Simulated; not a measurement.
Method: DFT PBE, scalar-relativistic, plane waves, PAW. Cutoff 420 eV, Γ-centred meshes of about 0.25 Å⁻¹ or finer for metals and 0.3 Å⁻¹ for insulators (2π included), Gaussian smearing. No spin polarisation.

A search over trial structures of YAl2N3 gave this relaxed cell.

```
Y Al N
1.0
     5.09237   -2.89022    0.00000
     5.09237    2.89022    0.00000
     0.00000    0.00000    5.15456
Y Al N
2 4 6
Direct
  0.30774 0.69226 0.97026
  0.69226 0.30774 0.47026
  0.65946 0.98997 0.99497
  0.01003 0.34054 0.99497
  0.98997 0.65946 0.49497
  0.34054 0.01003 0.49497
  0.66833 0.94550 0.36083
  0.05450 0.33167 0.36083
  0.70892 0.29108 0.93814
  0.94550 0.66833 0.86083
  0.33167 0.05450 0.86083
  0.29108 0.70892 0.43814
```

Q: Does it survive phonon and random-displacement tests?

A: As far as tested, yes. The phonons at Γ show no imaginary mode. After random moves of the atoms it relaxes back. Other q points weren't tested. The optical modes at Γ run from 145 to 721 cm⁻¹ without the long-range field that lifts LO modes in polar insulators. Y has 4 N at 2.27–2.41 Å, 1 N at 2.74 Å, 8 Al at 3.14–3.34 Å, 2 Y at 3.40 Å, 1 N at 3.47 Å and 2 Al at 3.53 Å; around Al lie 4 N at 1.89–1.95 Å, 4 Y at 3.14–3.34 Å, 6 Al at 3.15–3.27 Å, 1 N at 3.28 Å and 1 Y at 3.53 Å; N on a site of symmetry 1 is surrounded by 3 Al at 1.89–1.90 Å and 1 Y at 2.27 Å; N on a site of symmetry m has 2 Al at 1.95 Å, 2 Y at 2.32–2.41 Å and 1 Y at 2.74 Å.

Wall time of the runs, where recorded: PBE cell relaxation (12 atoms), 3.5 min on one thread; PBE phonon run, 9.4 min on 3 threads. They ran on Arm Neoverse V2. Launch command of the longer: `dft run input.yaml --threads 3 --pin off --max-ram 7680MiB --backend cpu --events-out ev --progress --plain --runs-dir out`. The times give a sense of scale, and aren't a controlled comparison. The hosts were shared, and the program was a development build.
